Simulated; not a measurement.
Input file:

```yaml
crystal:
  lattice:
    - [4.83217, 2.789808, -0.001576]
    - [-0.007815, 5.590203, 5.2247]
    - [4.837449, -2.8019, 5.224732]
  atoms:
    - { symbol: Be, position: [0.668427952, 0.66803588, 0.3362399426] }
    - { symbol: O, position: [0.9800296262, 0.3526039389, 0.0208067316] }
    - { symbol: O, position: [0.9805219769, 0.6875516883, 0.6936927399] }
    - { symbol: O, position: [0.9805211843, 0.0254945337, 0.3557537978] }
    - { symbol: O, position: [0.4730816673, 0.5210704198, 0.8606870306] }
    - { symbol: O, position: [0.5042446417, 0.8300729289, 0.4982717348] }
    - { symbol: O, position: [0.4730788964, 0.1924886988, 0.1892726937] }
    - { symbol: O, position: [0.8682791005, 0.471919569, 0.4285022964] }
    - { symbol: O, position: [0.8682849402, 0.7603072233, 0.1401125615] }
    - { symbol: O, position: [0.8909840631, 0.1023070269, 0.7704993162] }
    - { symbol: O, position: [0.4324485011, 0.6141036918, 0.2822969467] }
    - { symbol: O, position: [0.3924933612, 0.931020847, 0.9366764161] }
    - { symbol: O, position: [0.3924879853, 0.2684849459, 0.5992171601] }
    - { symbol: Zn, position: [0.1661398454, 0.1646548499, 0.8328552416] }
    - { symbol: Zn, position: [0.1704644318, 0.5050307841, 0.4941997932] }
    - { symbol: Zn, position: [0.170465184, 0.8259932268, 0.1732363133] }
    - { symbol: Zn, position: [0.6641389726, 0.3373905986, 0.6608607836] }
    - { symbol: Zn, position: [0.6641380919, 0.9926659407, 0.0055872607] }
    - { symbol: Zn, position: [0.0725320277, 0.2609832059, 0.2550726159] }
    - { symbol: Zn, position: [0.0725066744, 0.5868947325, 0.9291780393] }
    - { symbol: Zn, position: [0.0979833739, 0.9109129351, 0.5791069318] }
    - { symbol: Zn, position: [0.5828863401, 0.4220933287, 0.0902675064] }
    - { symbol: Zn, position: [0.5876191335, 0.7448526693, 0.7401311859] }
    - { symbol: Zn, position: [0.5876381624, 0.071948543, 0.4130324593] }
basis:
  ecutwfc: 420
kpoints:
  mp_grid: { grid: [5, 3, 3] }
hamiltonian:
  xc: pbe
scf:
  occupations: { method: gaussian, width: 0.02 }
  n_extra_bands: 12
output:
  forces: true
  stress: true
  eigenvalues: true
  populations: true
  dos:
    method: { smearing: { sigma: 0.1, scheme: gaussian } }
    projected: true
    de: 0.02
  write_density: true
  write_potential: true
  elf: true
  volumetric_format: npy
```

Run as
```bash
dft run input.yaml --threads 4 --pin off --max-ram 9216MiB --backend cpu --events-out ev --progress --plain --runs-dir out
```

Theory: DFT PBE, scalar-relativistic, plane waves, PAW.

From the run's log, abridged:

```
scf.n_extra_bands = 12 over 103 filled bands (N_el = 206.0): the run solves 115 bands
Pseudopotentials: kind: paw
Pseudopotential: Be, paw, valence charge 2, recommended cutoff 420 eV (normal)
Pseudopotential: O, paw, valence charge 6, recommended cutoff 420 eV (normal)
Pseudopotential: Zn, paw, valence charge 12, recommended cutoff 420 eV (normal)
Functional definition: PBE
Crystal: 24 atoms, lattice volume = 282.540 Å³
Basis set: ecut = 420 eV, 5549 PW (Γ), exchange–correlation on 80×108×108 points (8 copies of the dense FFT grid, shifted against one another)
Bands: 115, of which v1, the nominal top of the filled ones, is band 103 counted from 1 (102 counted from 0)
Symmetry: 1 space group operations
Space group: P1 (ITA 1), of the structure as read, at distance tolerance 6.6e-5 Å
k-points: 23 of 45 (time reversal used)
Initial density: superposition of atomic densities (neutral atoms: chi_scale 0, normalization atom), corrected by the library's trained network
Initial wavefunctions: pseudopotential atomic-orbital guess
Functional: x = pbe(κ = 0.804, μ = 0.21951497), c = pbe(β = 0.06672455)
SCF iter   1: F=—  HF=-43418.003795 eV  |F-HF|=—  |Δ(HF+E_count)|=         —  Δρ=1.03e-3  dr2=2.78e-3  ethr=1.77e-3  ⟨swp⟩=6.0  Hψ=9600  notcnv=0  defer=4
SCF iter   2: F=—  HF=-43418.012294 eV  |F-HF|=—  |Δ(HF+E_count)|=   8.50e-3  Δρ=5.96e-4  dr2=7.87e-4  ethr=1.35e-6  ⟨swp⟩=2.9  Hψ=5686  notcnv=0  defer=101
SCF iter   3: F=—  HF=-43418.012698 eV  |F-HF|=—  |Δ(HF+E_count)|=   4.04e-4  Δρ=2.98e-4  dr2=3.24e-4  ethr=3.82e-7  ⟨swp⟩=2.0  Hψ=4544  notcnv=0  defer=101
SCF iter   4: F=—  HF=-43418.012829 eV  |F-HF|=—  |Δ(HF+E_count)|=   1.30e-4  Δρ=1.00e-4  dr2=5.57e-5  ethr=1.57e-7  ⟨swp⟩=2.0  Hψ=4599  notcnv=0  defer=101
SCF iter   5: F=—  HF=-43418.013042 eV  |F-HF|=—  |Δ(HF+E_count)|=   2.13e-4  Δρ=6.04e-5  dr2=1.25e-5  ethr=2.70e-8  ⟨swp⟩=2.0  Hψ=4612  notcnv=0  defer=101
SCF iter   6: F=—  HF=-43418.013041 eV  |F-HF|=—  |Δ(HF+E_count)|=   8.69e-7  Δρ=2.85e-5  dr2=3.43e-6  ethr=6.08e-9  ⟨swp⟩=2.0  Hψ=4605  notcnv=0  defer=101
SCF iter   7: F=—  HF=-43418.013041 eV  |F-HF|=—  |Δ(HF+E_count)|=   5.08e-7  Δρ=9.11e-6  dr2=2.89e-7  ethr=1.66e-9  ⟨swp⟩=2.0  Hψ=4604  notcnv=0  defer=101
SCF iter   8: F=-43418.013041 eV  HF=-43418.013042 eV  |F-HF|=4.24e-8  |Δ(HF+E_count)|=   7.78e-8  Δρ=6.04e-6  dr2=7.58e-8  ethr=4.85e-11  ⟨swp⟩=12.9  Hψ=19083  notcnv=0
SCF 1 converged in 8 iterations: F = -43418.013041 eV  dr2 = 7.58e-8
SCF converged after 8 iterations
Free energy (F): -43418.013041 eV
Harris-Foulkes:  -43418.013042 eV  (|F-HF|=4.24e-8)
Internal energy: -43418.013041 eV  (E = F + TS)
E sigma→0 (E₀):  -43418.013041 eV
Fermi energy:    7.281358 eV
--- Per-component energies (eV) ---
  E_band       = 298.457274
  E_kinetic    = 3553.270187
  E_local      = -22660.209971  (includes V_loc(G=0)·N_el)
  E_nonlocal   = 7395.738808
  E_hartree    = 9295.484672
  E_xc         = -2400.533877
  E_vxc        = -1705.445305  (∫ρ·V_xc dr)
  E_paw        = -22111.035413  (= ΣΔE_a)
  E_vpaw       = -4875.882654  (= ΣTr[D̂ρ^β])
  E_aug_tail   = 0.025311  (compensation charges beyond the density's cutoff)
  E_ewald      = -16490.752758
  E_smearing   =  0.000000  (= −TS)
--- Forces (eV/Å), atoms counted from 1 ---
  atom   1  Be    -0.01462957    -0.00811453    -0.00459622
  atom   2  O     -0.00193377    -0.00060471    -0.00063754
  atom   3  O     -0.00094895     0.00098518    -0.00268604
  atom   4  O      0.00063501    -0.00064975    -0.00298909
  atom   5  O     -0.00328243     0.00083749    -0.00119187
  atom   6  O      0.00520224     0.00355914    -0.00801662
  atom   7  O     -0.00074271    -0.00195246    -0.00144463
  atom   8  O      0.00768660     0.00237580     0.00333920
  atom   9  O      0.00574425     0.00516424     0.00379960
  atom  10  O      0.00115127     0.00049661     0.00572646
  atom  11  O      0.00044436    -0.00005439     0.00239421
  atom  12  O      0.00457308    -0.00706030     0.00549438
  atom  13  O     -0.00340721     0.00712849     0.00511604
  atom  14  Zn    -0.00053399    -0.00014280     0.00004364
  atom  15  Zn     0.00186634     0.00059410    -0.00026787
  atom  16  Zn     0.00126707     0.00200906    -0.00016995
  atom  17  Zn     0.00242755    -0.00098777    -0.00137881
  atom  18  Zn     0.00035986     0.00267764    -0.00137653
  atom  19  Zn    -0.00171233     0.00087600     0.00163034
  atom  20  Zn     0.00085506    -0.00221621     0.00080113
  atom  21  Zn    -0.00087839    -0.00058982     0.00054800
  atom  22  Zn     0.00284281     0.00080244     0.00076219
  atom  23  Zn    -0.00446883    -0.00017581    -0.00259381
  atom  24  Zn    -0.00251544    -0.00495686    -0.00235358
--- Stress (GPa, compression-positive) ---
        0.040915       0.003808       0.015036
        0.003808       0.033936       0.008346
        0.015037       0.008342      -0.023672
  P = ⅓ Tr σ = 0.0171 GPa (0.171 kbar)
--- Band table (eV; the first three rows and the last of 23) ---
  k-point 0: bands = ["-11.1090", "-10.5513", "-10.4509", "-10.4385", "-10.3841", "-10.3454", "-10.2704", "-10.2368", "-10.2155", "-10.2119", "-10.1628", "-10.1547", "0.8210", "0.9149", "0.9351", "0.9590", "0.9783", "0.9970", "1.2308", "1.2340", "1.2438", "1.3069", "1.3244", "1.3527", "1.3992", "1.4551", "1.4612", "1.4752", "1.4961", "1.5314", "1.5646", "1.5837", "1.6087", "1.6316", "1.6442", "1.7187", "1.7359", "1.7495", "1.8311", "1.8836", "1.9115", "1.9848", "2.0042", "2.0370", "2.2142", "2.2161", "2.2304", "2.2314", "2.3281", "2.3302", "2.3462", "2.3631", "2.3827", "2.3839", "2.4076", "2.4115", "2.4339", "2.4537", "2.4730", "2.4964", "2.5213", "2.5256", "2.5313", "2.5412", "2.5495", "2.5 ...
  k-point 1: bands = ["-11.0193", "-10.7515", "-10.4675", "-10.3951", "-10.3694", "-10.3146", "-10.2888", "-10.2640", "-10.2024", "-10.1754", "-10.1467", "-10.1366", "0.9433", "0.9843", "1.0252", "1.0344", "1.0877", "1.1045", "1.1816", "1.2113", "1.2516", "1.2771", "1.3164", "1.3458", "1.3482", "1.3931", "1.4253", "1.4533", "1.4602", "1.4886", "1.5030", "1.5242", "1.5692", "1.5907", "1.6279", "1.6494", "1.6918", "1.7415", "1.7924", "1.8324", "1.8750", "1.9067", "1.9607", "2.0046", "2.0472", "2.0698", "2.1541", "2.2526", "2.3031", "2.3330", "2.3441", "2.3692", "2.3749", "2.4009", "2.4443", "2.4498", "2.4616", "2.4877", "2.5068", "2.5135", "2.5281", "2.5575", "2.5635", "2.6009", "2.6469", "2.6 ...
  k-point 2: bands = ["-11.0193", "-10.7515", "-10.4674", "-10.3951", "-10.3694", "-10.3146", "-10.2888", "-10.2641", "-10.2024", "-10.1754", "-10.1467", "-10.1366", "0.9433", "0.9844", "1.0252", "1.0345", "1.0877", "1.1045", "1.1816", "1.2113", "1.2516", "1.2771", "1.3165", "1.3457", "1.3482", "1.3932", "1.4253", "1.4533", "1.4602", "1.4886", "1.5030", "1.5243", "1.5692", "1.5908", "1.6279", "1.6494", "1.6918", "1.7415", "1.7924", "1.8324", "1.8750", "1.9067", "1.9607", "2.0046", "2.0472", "2.0698", "2.1541", "2.2526", "2.3031", "2.3330", "2.3441", "2.3693", "2.3750", "2.4009", "2.4443", "2.4498", "2.4615", "2.4877", "2.5068", "2.5135", "2.5281", "2.5575", "2.5635", "2.6008", "2.6469", "2.6 ...
  k-point 22: bands = ["-10.7650", "-10.6293", "-10.5547", "-10.5294", "-10.5122", "-10.3300", "-10.2982", "-10.2368", "-10.2347", "-10.1808", "-10.1451", "-10.1360", "0.8943", "0.9093", "0.9287", "0.9571", "0.9907", "1.0008", "1.0211", "1.0800", "1.0990", "1.3022", "1.3301", "1.3489", "1.4219", "1.4318", "1.4628", "1.4688", "1.4899", "1.5127", "1.5507", "1.5706", "1.5740", "1.6303", "1.6623", "1.6884", "1.6929", "1.7589", "1.7612", "1.8038", "1.8533", "1.8868", "1.8983", "1.9958", "2.0359", "2.0504", "2.1224", "2.1416", "2.3121", "2.3243", "2.3456", "2.3618", "2.4011", "2.4157", "2.4355", "2.4471", "2.4675", "2.4799", "2.4830", "2.5210", "2.5369", "2.5511", "2.5624", "2.6126", "2.6195", "2. ...
--- Löwdin populations: 24 sites ---
  site symbol q [e]
     0     Be      0.4581
     1      O      7.2608
     2      O      7.2537
     3      O      7.2537
     4      O      7.2499
     5      O      7.2574
     6      O      7.2499
     7      O      7.2466
     8      O      7.2466
     9      O      7.2408
    10      O      7.2507
    11      O      7.2469
    12      O      7.2469
    13     Zn     10.5751
    14     Zn     10.5914
    15     Zn     10.5914
    16     Zn     10.5887
    17     Zn     10.5887
    18     Zn     10.5811
    19     Zn     10.5811
    20     Zn     10.5813
    21     Zn     10.5813
    22     Zn     10.5796
    23     Zn     10.5796
  spilling = 0.010284 (of n_electrons = 206.000000)
```

The calculation finished and met its thresholds.

Time: 36 s on 4 threads of Arm Neoverse V2, on a shared host, peak memory 1.3 GiB.